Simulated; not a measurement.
Below is a relaxed structure of ScAl3N4. The cell was found from a structure generator's guess, not taken from experiment.

Method: DFT PBE, scalar-relativistic, plane waves, PAW. Cutoff 420 eV, Γ-centred mesh, Gaussian smearing, no spin polarisation.

```
Sc Al N
1.0
    -2.12676    2.12676    4.12908
     2.12676   -2.12676    4.12908
     2.12676    2.12676   -4.12908
Sc Al N
1 3 4
Direct
  0.00000 0.00000 0.00000
  0.50000 0.50000 0.00000
  0.75000 0.25000 0.50000
  0.25000 0.75000 0.50000
  0.73755 0.73755 0.00000
  0.26245 0.26245 0.00000
  0.50000 0.00000 0.50000
  0.00000 0.50000 0.50000
```

Formation energies are uncorrected and refer to the elements' standard structures at the same level (N₂ as a molecule).

Problem. Find its symmetry and describe it.

Solution. I4/mmm (No. 139), with Sc and Al ordered on rock salt sites. Conventional cell: a = 4.254 Å, c = 8.258 Å. Sc is surrounded by 6 N at 2.13–2.17 Å and 12 Al at 2.96–3.01 Å; Al on a site of symmetry 4/mmm has 2 N at 1.96 Å, 4 N at 2.13 Å, 8 Al at 2.96 Å and 4 Sc at 3.01 Å; Al on a site of symmetry -4m2 has 6 N at 2.06–2.13 Å, 4 Sc at 2.96 Å and 8 Al at 2.96–3.01 Å; N on a site of symmetry 4mm has 1 Al at 1.96 Å, 4 Al at 2.13 Å and 1 Sc at 2.17 Å; 1 more site not described.

Problem. What is its formation energy per atom?

Solution. −1.253 eV/atom.

Problem. Is it a metal?

Solution. No, the gap on the 10×10×10 mesh is 1.96 eV.

The last run used a 10×10×10 mesh for its 8-atom cell and Gaussian smearing of 0.02 eV. Kohn–Sham gaps at this level usually fall short of measured ones. Symmetry constrained the relaxation, so the result can be a saddle point. Another cell of ScAl3N4 relaxed alike, in P-4m2, lies 94 meV/atom lower, so this cell isn't the stable form at this level.

Wall time of the runs with 8 atoms in the input, where recorded: PBE single point, 2.9 s; PBE cell relaxation (3 runs), 16 to 23 s each. They ran on one thread of Intel Xeon 6975P-C (Granite Rapids). Launch command: `dft run input.yaml --threads 1 --pin off --max-ram 2560MiB --backend cpu --events-out ev --progress --plain --runs-dir out`. This isn't a like-for-like benchmark. The hosts were shared with other jobs. The program was a development build.
